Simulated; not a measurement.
## λ, α²F and ρ(T) of ZrAl2 in the C11b ordering

Question: is the lattice of ZrAl2 in the C11b ordering stable, and if so, what are its coupling constant and resistivity?

Calculated with an electronic-structure code; DFT PBE, scalar-relativistic, plane waves, PAW.

The structure was built from a prototype and need not be the compound's stable phase.

### 1. Starting point

It takes space group I4/mmm (No. 139, tetragonal). The conventional cell has a = 3.351 Å, b = 3.351 Å, c = 10.054 Å, α = 90.00°, β = 90.00°, γ = 90.00°. Zr has 8 Al at 2.90 Å nearest. Nearest to Al lie 4 Zr at 2.90 Å and 4 Al at 2.90 Å. Farther neighbours are not listed.

### 2. Rough relaxation

The start is far from rest, so a relaxation with loose thresholds does the first part.

Contents of input.yaml:

```yaml
crystal:
  lattice:
    - [3.35132, 0.0, 0.0]
    - [0.0, 3.35132, 0.0]
    - [1.67566, 1.67566, 5.02698]
  atoms:
    - { symbol: Zr, position: [0.0, 0.0, 0.0] }
    - { symbol: Al, position: [0.66666667, 0.66666667, 0.66666667] }
    - { symbol: Al, position: [0.33333333, 0.33333333, 0.33333333] }
kpoints:
  mp_grid: { grid: [6, 6, 6] }
hamiltonian:
  xc: pbe
scf:
  occupations: { method: gaussian, width: 0.1 }
output:
  forces: true
  stress: true
  eigenvalues: true
relax:
  adjacent_minimum: "off"
  f_tol: 0.05
  max_steps: 80
  cell: { stress_tol: 0.5 }
```

Launch:

```console
$ dft run input.yaml --threads 4 --pin off --max-ram 8192MiB --backend cpu --events-out ev --progress --plain --runs-dir out
```

Numbers of over 12 decimals in the logs are rounded to 6 here.

The log of the run:

```text
The last accepted step is kept in <dir> (removed where the run ends without a failure and the disk answers)
Engine: dft, aarch64-unknown-linux-gnu
Pseudopotentials: kind: paw
Pseudopotential: Zr, paw, valence charge 12, recommended cutoff 420 eV (normal), Zr.paw
Pseudopotential: Al, paw, valence charge 3, recommended cutoff 420 eV (normal), Al.paw
Functional definition: PBE
  parameter kappa = 0.804
  parameter beta = 0.066725
  exchange = pbe_x(kappa = kappa, mu = beta*pi^2/3)
  correlation = pbe_c(beta = beta)
Crystal: 3 atoms, lattice volume = 56.460 Å³
Basis set: ecut = 420 eV, 1109 PW (Γ), exchange–correlation on 48×48×80 points (8 copies of the dense FFT grid, shifted against one another)
Bands: 13, of which v1, the nominal top of the filled ones, is band 9 counted from 1 (8 counted from 0)
Symmetry: 16 space group operations
Space group: I4/mmm (ITA 139), of the structure as read, at distance tolerance 3.8e-5 Å
k-points: 30 of 216
Non-local potential: Zr, projectors of the file, l = 0: 3, l = 1: 2, l = 2: 2, l = 3: 2
Non-local potential: Al, projectors of the file, l = 0: 2, l = 1: 2, l = 2: 1
PAW form: soft (Blöchl's): semilocal exchange-correlation on the pseudo side does not see the compensation charge
PAW one-centre angular grid: Zr, 590 points (default); XC on 64 Gauss nodes
PAW one-centre angular grid: Al, 110 points (default); XC on 64 Gauss nodes
Initial density: superposition of atomic densities (neutral atoms: chi_scale 0, normalization atom), corrected by the library's trained network
Initial wavefunctions: pseudopotential atomic-orbital guess
Functional: x = pbe(κ = 0.804, μ = 0.219515), c = pbe(β = 0.066725)
SCF iter   1: F=—  HF=-5259.477299 eV  |F-HF|=—  |Δ(HF+E_count)|=         —  Δρ=4.48e-3  dr2=2.97e-2  ethr=1.77e-3  ⟨swp⟩=5.4  Hψ=2207  notcnv=0
preconditioner: auto → Kerker (q_TF=auto, 2.255 Å⁻¹)  [metal: Δε(μ)=0.059 eV  Ē_g=5.242 eV  σ=0.100 eV  W_gap=0.32  n_scr=10 (ndim 8)  ℏωp=15.6 eV  f_vac=0.000  D(μ)=1.49/eV (n_scr^D=10)]
SCF iter   2: F=—  HF=-5259.471847 eV  |F-HF|=—  |Δ(HF+E_count)|=   5.45e-3  Δρ=2.14e-3  dr2=5.40e-3  ethr=1.65e-4  ⟨swp⟩=1.0  Hψ=630  notcnv=0
SCF iter   3: F=—  HF=-5259.470681 eV  |F-HF|=—  |Δ(HF+E_count)|=   1.17e-3  Δρ=5.58e-4  dr2=2.17e-4  ethr=3.00e-5  ⟨swp⟩=2.0  Hψ=471  notcnv=0
SCF iter   4: F=—  HF=-5259.470604 eV  |F-HF|=—  |Δ(HF+E_count)|=   7.72e-5  Δρ=8.68e-5  dr2=3.27e-6  ethr=1.21e-6  ⟨swp⟩=2.7  Hψ=656  notcnv=0
SCF iter   5: F=—  HF=-5259.470589 eV  |F-HF|=—  |Δ(HF+E_count)|=   1.52e-5  Δρ=1.38e-5  dr2=1.38e-7  ethr=1.82e-8  ⟨swp⟩=2.7  Hψ=570  notcnv=0
SCF iter   6: F=-5259.470589 eV  HF=-5259.470589 eV  |F-HF|=1.69e-10  |Δ(HF+E_count)|=   2.93e-8  Δρ=2.30e-6  dr2=2.30e-9  ethr=5.56e-10  ⟨swp⟩=4.7  Hψ=1417  notcnv=0
SCF 1 converged in 6 iterations: F = -5259.470589 eV  dr2 = 2.30e-9
  greatest PAW one-centre occupation: 0.996 electrons in one spin orbital (limit 2), on the Zr atom at site 0 (counted from 0), in its partial waves of l = 0
relax step   1: F+E_penalty+E_count = -5259.47058900 eV  Δ(F+E_penalty+E_count) = +0.000e0 eV  max|allowed force component| = 1.075e0 eV/Å  Δτ_max = 0.0000 Å  P = -1.036 GPa  Ω = 56.460 Å³  (6 SCF iters, dr2 threshold 1.00e-7 eV, accepted)
Crystal: 3 atoms, lattice volume = 55.322 Å³
Basis set: ecut = 420 eV, 1085 PW (Γ), exchange–correlation on 48×48×80 points (8 copies of the dense FFT grid, shifted against one another)
Initial density: handed on by an earlier stage of this run
Initial wavefunctions: those handed on with the density
iter 1 solved again at ethr=2.77e-3 eV; its pass at ethr=3.10e-3 eV (dr2=4.99e-1 eV) is discarded
SCF iter   1: F=—  HF=-5259.715072 eV  |F-HF|=—  |Δ(HF+E_count)|=         —  Δρ=1.38e-2  dr2=4.99e-1  ethr=2.77e-3  ⟨swp⟩=1.0  Hψ=2781  notcnv=0
preconditioner: auto → Kerker (q_TF=auto, 2.263 Å⁻¹)  [metal: Δε(μ)=0.030 eV  Ē_g=5.465 eV  σ=0.100 eV  W_gap=0.17  n_scr=10 (ndim 8)  ℏωp=15.8 eV  f_vac=0.000  D(μ)=2.91/eV (n_scr^D=32)]
SCF iter   2: F=—  HF=-5259.646371 eV  |F-HF|=—  |Δ(HF+E_count)|=   6.87e-2  Δρ=5.10e-3  dr2=4.90e-2  ethr=2.77e-3  ⟨swp⟩=2.0  Hψ=473  notcnv=0
SCF iter   3: F=—  HF=-5259.638872 eV  |F-HF|=—  |Δ(HF+E_count)|=   7.50e-3  Δρ=2.02e-3  dr2=4.26e-3  ethr=2.72e-4  ⟨swp⟩=1.2  Hψ=506  notcnv=0
SCF iter   4: F=—  HF=-5259.638143 eV  |F-HF|=—  |Δ(HF+E_count)|=   7.29e-4  Δρ=3.08e-4  dr2=8.02e-5  ethr=2.36e-5  ⟨swp⟩=2.0  Hψ=537  notcnv=0
SCF iter   5: F=—  HF=-5259.638189 eV  |F-HF|=—  |Δ(HF+E_count)|=   4.64e-5  Δρ=5.53e-5  dr2=1.32e-6  ethr=4.46e-7  ⟨swp⟩=1.9  Hψ=453  notcnv=0
SCF iter   6: F=-5259.638189 eV  HF=-5259.638189 eV  |F-HF|=5.55e-8  |Δ(HF+E_count)|=   4.39e-8  Δρ=1.09e-5  dr2=1.02e-7  ethr=1.67e-9  ⟨swp⟩=5.2  Hψ=1853  notcnv=0
SCF 2 converged in 6 iterations: F = -5259.638189 eV  dr2 = 1.02e-7
relax step   2: F+E_penalty+E_count = -5259.63818887 eV  Δ(F+E_penalty+E_count) = -1.676e-1 eV  max|allowed force component| = 7.463e-1 eV/Å  Δτ_max = 0.1979 Å  P = -0.492 GPa  Ω = 55.322 Å³  energy of the carried Pulay correction = +3.204e-4 eV  (6 SCF iters, dr2 threshold 3.00e-7 eV, accepted)
Crystal: 3 atoms, lattice volume = 55.109 Å³
iter 1 solved again at ethr=7.20e-4 eV; its pass at ethr=3.10e-3 eV (dr2=1.30e-1 eV) is discarded
SCF iter   1: F=—  HF=-5259.725873 eV  |F-HF|=—  |Δ(HF+E_count)|=         —  Δρ=6.72e-3  dr2=1.26e-1  ethr=7.20e-4  ⟨swp⟩=1.0  Hψ=2643  notcnv=0
preconditioner: auto → none  [insulator: Δε(μ)=0.165 eV  Ē_g=5.322 eV  σ=0.100 eV  W_gap=0.68  n_scr=10 (ndim 8)  ℏωp=15.8 eV  f_vac=0.000  D(μ)=0.94/eV (n_scr^D=2)  ε∞_Penn≈9.8]
SCF iter   2: F=—  HF=-5259.704046 eV  |F-HF|=—  |Δ(HF+E_count)|=   2.18e-2  Δρ=2.76e-3  dr2=2.05e-2  ethr=7.01e-4  ⟨swp⟩=2.1  Hψ=629  notcnv=0
SCF iter   3: F=—  HF=-5259.700474 eV  |F-HF|=—  |Δ(HF+E_count)|=   3.57e-3  Δρ=9.08e-4  dr2=1.02e-3  ethr=1.14e-4  ⟨swp⟩=1.2  Hψ=599  notcnv=0
SCF iter   4: F=—  HF=-5259.700337 eV  |F-HF|=—  |Δ(HF+E_count)|=   1.37e-4  Δρ=2.83e-4  dr2=1.38e-4  ethr=5.66e-6  ⟨swp⟩=2.0  Hψ=482  notcnv=0
SCF iter   5: F=—  HF=-5259.700312 eV  |F-HF|=—  |Δ(HF+E_count)|=   2.51e-5  Δρ=7.38e-5  dr2=5.91e-6  ethr=7.68e-7  ⟨swp⟩=1.2  Hψ=412  notcnv=0
SCF iter   6: F=-5259.700311 eV  HF=-5259.700312 eV  |F-HF|=1.69e-7  |Δ(HF+E_count)|=   6.78e-7  Δρ=1.29e-5  dr2=2.24e-7  ethr=1.67e-9  ⟨swp⟩=3.4  Hψ=1489  notcnv=0
SCF 3 converged in 6 iterations: F = -5259.700311 eV  dr2 = 2.24e-7
relax step   3: F+E_penalty+E_count = -5259.70031141 eV  Δ(F+E_penalty+E_count) = -6.212e-2 eV  max|allowed force component| = 5.847e-2 eV/Å  Δτ_max = 0.0864 Å  P = -0.305 GPa  Ω = 55.109 Å³  energy of the carried Pulay correction = +3.811e-4 eV  (6 SCF iters, dr2 threshold 3.00e-7 eV, accepted)
[...]
relax step   4: F+E_penalty+E_count = -5259.70431539 eV  Δ(F+E_penalty+E_count) = -4.004e-3 eV  max|allowed force component| = 9.196e-3 eV/Å  Δτ_max = 0.0004 Å  P = +0.213 GPa  Ω = 54.793 Å³  energy of the carried Pulay correction = +4.717e-4 eV  (6 SCF iters, dr2 threshold 3.00e-7 eV, accepted)
[...]
relax step   5: F+E_penalty+E_count = -5259.70465952 eV  Δ(F+E_penalty+E_count) = -3.441e-4 eV  max|allowed force component| = 6.667e-3 eV/Å  Δτ_max = 0.0004 Å  P = -0.018 GPa  Ω = 54.915 Å³  energy of the carried Pulay correction = +4.366e-4 eV  (4 SCF iters, dr2 threshold 3.00e-7 eV, accepted)
Initial wavefunctions: pseudopotential atomic-orbital guess (no wavefunctions were taken with the density)
iter 1 solved again at ethr=5.87e-8 eV; its pass at ethr=3.10e-3 eV (dr2=1.06e-5 eV) is discarded
SCF iter   1: F=—  HF=-5259.704908 eV  |F-HF|=—  |Δ(HF+E_count)|=         —  Δρ=7.32e-5  dr2=2.96e-7  ethr=5.87e-8  ⟨swp⟩=3.0  Hψ=3303  notcnv=0
preconditioner: auto → Kerker (q_TF=auto, 2.265 Å⁻¹)  [metal: Δε(μ)=0.102 eV  Ē_g=5.378 eV  σ=0.100 eV  W_gap=0.48  n_scr=10 (ndim 8)  ℏωp=15.8 eV  f_vac=0.000  D(μ)=1.66/eV (n_scr^D=10)]
SCF iter   2: F=—  HF=-5259.704906 eV  |F-HF|=—  |Δ(HF+E_count)|=   2.09e-6  Δρ=3.83e-5  dr2=8.10e-8  ethr=1.64e-9  ⟨swp⟩=2.1  Hψ=533  notcnv=0
SCF iter   3: F=-5259.704907 eV  HF=-5259.704907 eV  |F-HF|=4.79e-10  |Δ(HF+E_count)|=   7.69e-7  Δρ=1.56e-6  dr2=7.76e-10  ethr=1.67e-11  ⟨swp⟩=3.1  Hψ=1656  notcnv=0
SCF 6 converged in 3 iterations: F = -5259.704907 eV  dr2 = 7.76e-10
relax step   6: F+E_penalty+E_count = -5259.70490702 eV  Δ(F+E_penalty+E_count) = -2.475e-4 eV  max|allowed force component| = 6.762e-3 eV/Å  Δτ_max = 0.0000 Å  P = -0.017 GPa  Ω = 54.915 Å³  stress off target by 4.55e-2 GPa  SCF on the basis re-selected at this cell (its energy is not comparable with the rows above)  (3 SCF iters)
basis re-selected at this cell: Δ(F+E_penalty+E_count) = -2.475e-4 eV, ΔP = +0.002 GPa vs the last step (what re-selecting the basis moved, of the pressure what is left beyond the Pulay correction that the steps carried, after the strain that the cell walked since its last selection, with what the two solves' SCF thresholds leave and, on support functions, any second-order correction that the steps lacked; it is no m [...]
SCF converged after 3 iterations
Free energy (F): -5259.704907 eV
Harris-Foulkes:  -5259.704907 eV  (|F-HF|=4.79e-10)
Internal energy: -5259.696607 eV  (E = F + TS)
E sigma→0 (E₀):  -5259.700757 eV
Entropy (-TS):   -0.008300 eV (-2.767 meV/atom)
Fermi energy:    10.481990 eV
--- Per-component energies (eV) ---
  E_band       = -99.074259
  E_kinetic    = 379.034850
  E_local      = -887.344206  (includes V_loc(G=0)·N_el)
  E_nonlocal   = 101.316842
  E_hartree    = 322.625663
  E_xc         = -241.481894
  E_vxc        = -249.319852  (∫ρ·V_xc dr)
  E_paw        = -3889.010061  (= ΣΔE_a)
  E_vpaw       = -88.013099  (= ΣTr[D̂ρ^β])
  E_aug_tail   = 0.000021  (compensation charges beyond the density's cutoff)
  E_ewald      = -1044.837822
  E_smearing   = -0.008300  (= −TS)
  E_closure    = -0.000000  (closes the sum)
  Σ components = -5259.704907   (vs F -5259.704907, Δ=0.00e0)
--- Forces (eV/Å), atoms counted from 1 ---
  atom   1  Zr    -0.00000000     0.00000000     0.00000000
  atom   2  Al    -0.00000000     0.00000000     0.00676163
  atom   3  Al    -0.00000000     0.00000000    -0.00676163
  max |Σ_I F_I| component: 2.60e-18 eV/Å
--- Stress (GPa, compression-positive) ---
       -0.045528       0.000000       0.000000
        0.000000      -0.045528       0.000000
        0.000000       0.000000       0.041434
  P = ⅓ Tr σ = -0.0165 GPa (-0.165 kbar)
--- Band table (eV; the first three rows and the last of 30) ---
  k-point 0: bands = [... 5 lower, 6.6815, 6.9705, 9.5507, 11.7972, 11.7972, 13.2957, 14.6391, 14.8834]
  k-point 1: bands = [... 5 lower, 5.5276, 8.1193, 9.5200, 11.9242, 11.9242, 13.0310, 14.6430, 15.1137]
  k-point 2: bands = [... 5 lower, 4.4485, 9.1468, 9.4612, 12.2668, 12.2668, 12.6474, 14.4238, 14.4238]
  k-point 29: bands = [... 5 lower, 7.0815, 7.4721, 8.2803, 9.6025, 9.6631, 10.7176, 12.1882, 13.7820]
--- Relaxed structure (5 steps of the walk, 5 accepted, 1 SCFs on fresh bases) ---
  F+E_penalty+E_count = -5259.70490702 eV   max|allowed force component| = 6.762e-3 eV/Å   (the final SCF, on the basis selected at the relaxed cell)
  cell:  # Å, volume = 54.9152 Å³
    - [3.218701, 0, 0.0]
    - [0, 3.218701, 0.0]
    - [1.609350, 1.609350, 5.300675]
  atoms:
    - { symbol: Zr, position: [0, 0, 0.0] }
    - { symbol: Al, position: [0.677754, 0.677754, 0.644493] }
    - { symbol: Al, position: [0.322246, 0.322246, 0.355507] }
```

Elapsed: 2.4 s, on 4 threads of Arm Neoverse V2, shared host; peak memory 0.34 GiB.

Relaxation path:

| step | energy less that of the first step (eV) | largest force component (eV/Å) | pressure (GPa) | volume (Å³) |
| --- | --- | --- | --- | --- |
| 1 | 0.0000 | 1.0746 | -1.04 | 56.46 |
| 2 | -0.1676 | 0.7463 | -0.49 | 55.32 |
| 3 | -0.2297 | 0.0585 | -0.31 | 55.11 |
| 4 | -0.2337 | 0.0092 | 0.21 | 54.79 |
| 5 | -0.2341 | 0.0067 | -0.02 | 54.92 |
| 6* | -0.2343 | 0.0068 | -0.02 | 54.92 |

Relaxation steps marked * repeat the geometry before them on a plane-wave basis chosen anew for their cell, so energy and pressure can jump there.

The run keeps the 16 symmetry operations that it works with, so distortions that break them were not tested.

```
conventional cell, symmetrised  before   after  change
                         a (Å)   3.351   3.219  -4.0 %
                         b (Å)   3.351   3.219  -4.0 %
                         c (Å)  10.054  10.601  +5.4 %
              volume (Å³/atom)   18.82   18.31  -2.7 %
```

The atoms that moved most (Å, as changes of fractional coordinates times the final cell):

```
atom     dx     dy      dz  length
 Al3  0.000  0.000   0.118   0.118
 Al2  0.000  0.000  -0.118   0.118
```

Final coordinates:

```cif
data_structure
_symmetry_space_group_name_H-M 'P 1'
_symmetry_Int_Tables_number 1
_cell_length_a 3.2187
_cell_length_b 3.2187
_cell_length_c 5.7686
_cell_angle_alpha 73.800
_cell_angle_beta 73.800
_cell_angle_gamma 90.000
_cell_volume 54.92
loop_
_atom_site_label
_atom_site_type_symbol
_atom_site_fract_x
_atom_site_fract_y
_atom_site_fract_z
_atom_site_occupancy
Zr1 Zr 0.00000 0.00000 0.00000 1
Al2 Al 0.67775 0.67775 0.64449 1
Al3 Al 0.32225 0.32225 0.35551 1
```

This step gave:

```
pressure          : -0.01654 GPa
volume per atom   : 18.31 Å³
metallic on mesh  : yes
gap on the k-mesh : 0 eV
```

The largest force is now 0.0068 eV/Å and the largest stress component 0.046 GPa.

### 3. Relaxing cell and atoms

The structure is brought to rest under this functional.

input.yaml, the sections that differ from step 2:

```yaml
crystal:
  lattice:
    - [3.2187005231, 0.0, 0.0]
    - [0.0, 3.2187005231, 0.0]
    - [1.6093502616, 1.6093502616, 5.3006748231]
  atoms:
    - { symbol: Zr, position: [0.0, 0.0, 0.0] }
    - { symbol: Al, position: [0.6777537382, 0.6777537382, 0.6444925237] }
    - { symbol: Al, position: [0.3222462618, 0.3222462618, 0.3555074763] }
kpoints:
  mp_grid: { grid: [10, 10, 10] }
relax:
  adjacent_minimum: "off"
  f_tol: 0.005
  max_steps: 80
  cell: { stress_tol: 0.05 }
# hamiltonian, scf, output: as in step 2
```

The log of the run:

```text
[the first part of the log is left out]
  E_vxc        = -249.392062  (∫ρ·V_xc dr)
  E_paw        = -3889.027901  (= ΣΔE_a)
  E_vpaw       = -88.039434  (= ΣTr[D̂ρ^β])
  E_aug_tail   = 0.000021  (compensation charges beyond the density's cutoff)
  E_ewald      = -1034.759190
  E_smearing   = -0.006858  (= −TS)
  E_closure    = 0.000000  (closes the sum)
  Σ components = -5259.745225   (vs F -5259.745225, Δ=0.00e0)
--- Forces (eV/Å), atoms counted from 1 ---
  atom   1  Zr    -0.00000000    -0.00000000     0.00000000
[...]
--- Band table (eV; the first three rows and the last of 102) ---
[...]
--- Relaxed structure (5 steps of the walk, 5 accepted, 1 SCFs on fresh bases) ---
[...]
cell:  # Å, volume = 54.8655 Å³
    - [3.159814, 3.67096416697575e-18, -1.4902900743607685e-11]
    - [3.670964166930203e-18, 3.159814, -1.4902910400374856e-11]
    - [1.579907, 1.579907, 5.495112]
  atoms:
    - { symbol: Zr, position: [-1.1079271910990054e-19, -1.1079271911259655e-19, 2.2158543821766613e-19] }
    - { symbol: Al, position: [0.676355, 0.676355, 0.647289] }
    - { symbol: Al, position: [0.323645, 0.323645, 0.352711] }
[key lines of the parts left out:]
P = ⅓ Tr σ = 0.0095 GPa (0.095 kbar)
```

The job ended after 5.8 s (4 threads; peak memory 0.4 GiB).

The steps of the relaxation:

| step | energy less that of the first step (eV) | largest force component (eV/Å) | pressure (GPa) | volume (Å³) |
| --- | --- | --- | --- | --- |
| 1 | 0.0000 | 0.0064 | 0.00 | 54.92 |
| 2 | -0.0163 | 0.1039 | 0.12 | 54.78 |
| 3 | -0.0177 | 0.0448 | 0.45 | 54.63 |
| 4 | -0.0182 | 0.0018 | -0.14 | 54.95 |
| 5 | -0.0183 | 0.0014 | 0.00 | 54.87 |
| 6 | -0.0185 | 0.0011 | 0.01 | 54.87 |

The log counts 1 steps on a newly chosen plane-wave basis, not all of them marked here; energy and pressure can jump at such steps.

```csv
"conventional cell, symmetrised",before,after,change
a (Å),3.219,3.160,-1.8 %
b (Å),3.219,3.160,-1.8 %
c (Å),10.601,10.990,+3.7 %
volume (Å³/atom),18.31,18.29,-0.1 %
```

The atoms that moved most (Å, as changes of fractional coordinates times the final cell):

```csv
atom,dx,dy,dz,length
Al2,0.000,0.000,0.015,0.015
Al3,0.000,0.000,-0.015,0.015
```

The relaxed structure:

```
Zr Al
1.0
     3.15981    0.00000    0.00000
     0.00000    3.15981    0.00000
     1.57991    1.57991    5.49511
Zr Al
1 2
Cartesian
  0.0000 0.0000 0.0000
  3.1598 3.1598 3.5569
  1.5799 1.5799 1.9382
```

Numbers from this step:

| Quantity | Value |
| --- | --- |
| pressure | 0.009482 GPa |
| volume per atom | 18.29 Å³ |

The largest force is now 0.0011 eV/Å and the largest stress component 0.038 GPa.

### 4. Tight relaxation

Phonons are second derivatives about the minimum, so the remaining forces must be small: the thresholds are tightened.

Contents of input.yaml:

```yaml
crystal:
  lattice:
    - [3.1598140552, 0.0, 0.0]
    - [0.0, 3.1598140552, 0.0]
    - [1.5799070276, 1.5799070276, 5.4951115536]
  atoms:
    - { symbol: Zr, position: [0.0, 0.0, 0.0] }
    - { symbol: Al, position: [0.6763554529, 0.6763554529, 0.6472890941] }
    - { symbol: Al, position: [0.3236445471, 0.3236445471, 0.3527109059] }
kpoints:
  mp_grid: { grid: [10, 10, 10] }
hamiltonian:
  xc: pbe
scf:
  occupations: { method: methfessel_paxton, width: 0.2 }
output:
  forces: true
  stress: true
  eigenvalues: true
relax:
  adjacent_minimum: "off"
  f_tol: 0.001
  max_steps: 60
  cell: { stress_tol: 0.01 }
```

The log of the run:

```text
[the first part of the log is left out]
  E_vxc        = -249.394908  (∫ρ·V_xc dr)
  E_paw        = -3889.028866  (= ΣΔE_a)
  E_vpaw       = -88.040585  (= ΣTr[D̂ρ^β])
  E_aug_tail   = 0.000021  (compensation charges beyond the density's cutoff)
  E_ewald      = -1034.504656
  E_smearing   = 0.002608  (= −TS)
  E_closure    = 0.000000  (closes the sum)
  Σ components = -5259.740786   (vs F -5259.740786, Δ=0.00e0)
--- Forces (eV/Å), atoms counted from 1 ---
  atom   1  Zr    -0.00000000    -0.00000000     0.00000000
[...]
0.000000      -0.004081       0.000000
        0.000000       0.000000       0.003239
  P = ⅓ Tr σ = -0.0016 GPa (-0.016 kbar)
--- Band table (eV; the first three rows and the last of 102) ---
[...]
--- Relaxed structure (4 steps of the walk, 4 accepted, 1 SCFs on fresh bases) ---
[...]
cell:  # Å, volume = 54.8623 Å³
    - [3.158213, 0, 0.0]
    - [0, 3.158213, 0.0]
    - [1.579106, 1.579106, 5.500357]
  atoms:
    - { symbol: Zr, position: [0, 0, 0.0] }
    - { symbol: Al, position: [0.676345, 0.676345, 0.647311] }
    - { symbol: Al, position: [0.323655, 0.323655, 0.352689] }
```

Elapsed: 4.7 s, on 4 threads; peak memory 0.4 GiB.

Little changed from the start: no atom moved by 0.005 Å and no cell edge by 0.1 %.

Numbers from this step:

| Property | Result |
| --- | --- |
| pressure | -0.001641 GPa |

The largest force is now 1.9e-5 eV/Å and the largest stress component 0.0041 GPa, small enough for phonons.

[end of part 1 of 4]

[Logs are printed without paths, hosts, clocks, repeated set-up lines and the standing remarks that a program may print on its own settings, such as how far it seeks lower states.]

[Hosts, paths, dates, database ids (printed as entryN), source tags and the programs' standing remarks are cut or masked in the printed files.]
